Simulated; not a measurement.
**Two states of FeCuSO**

```
CELL_PARAMETERS angstrom
3.87799 0.00179 0.00094
0.00179 3.88292 -0.00485
0.00213 -0.01098 8.77730
ATOMIC_POSITIONS crystal
Cu 0.75593 0.25227 0.49563
Cu 0.25939 0.73233 0.50353
S 0.25772 0.25044 0.34268
S 0.74906 0.75053 0.65282
Fe 0.26073 0.74427 0.00169
Fe 0.74198 0.23643 0.99681
O 0.25588 0.24166 0.92393
O 0.74942 0.74366 0.07773
```

Single point with PBE, with U_eff = 4.29 eV on Cu d, U_eff = 5.68 eV on Fe d (all-electron-ortho-atomic projectors). Cutoff 420 eV, PAW datasets, 5×5×2 (shifted by 0.5, 0, 0.5 steps) k mesh, fermi-dirac filling (width 0.1 eV).

State A: Fe5 up, Fe6 up (collinear spin). State B: Fe5 down, Fe6 up (collinear spin).

Problem. Compare the two self-consistent states.

Solution. State B is lower by 24.7 meV an atom at zero smearing.

| state | free energy (meV/atom) | largest moment in a small sphere (μB) | net moment (μB/cell) | gap on mesh (eV) | pressure (GPa) | largest force (eV/Å) |
| --- | --- | --- | --- | --- | --- | --- |
| A | 25.1 | 3.40 | 8.29 | metal | 0.3 | 0.89 |
| B | 0.0 | 3.34 | 0.00 | metal | -0.6 | 0.76 |

Origin: a strained cell with displaced atoms, so it need not be a known compound. Caveats: another magnetic order, which this cell may not hold, can open a gap; the k mesh is coarse if the cell is a metal.

Cost: of two timed runs behind this (inputs of 8 atoms), the shorter needed 87 s of wall time and the longer 2.8 min, on one thread (processor not recorded). The program was a development build.
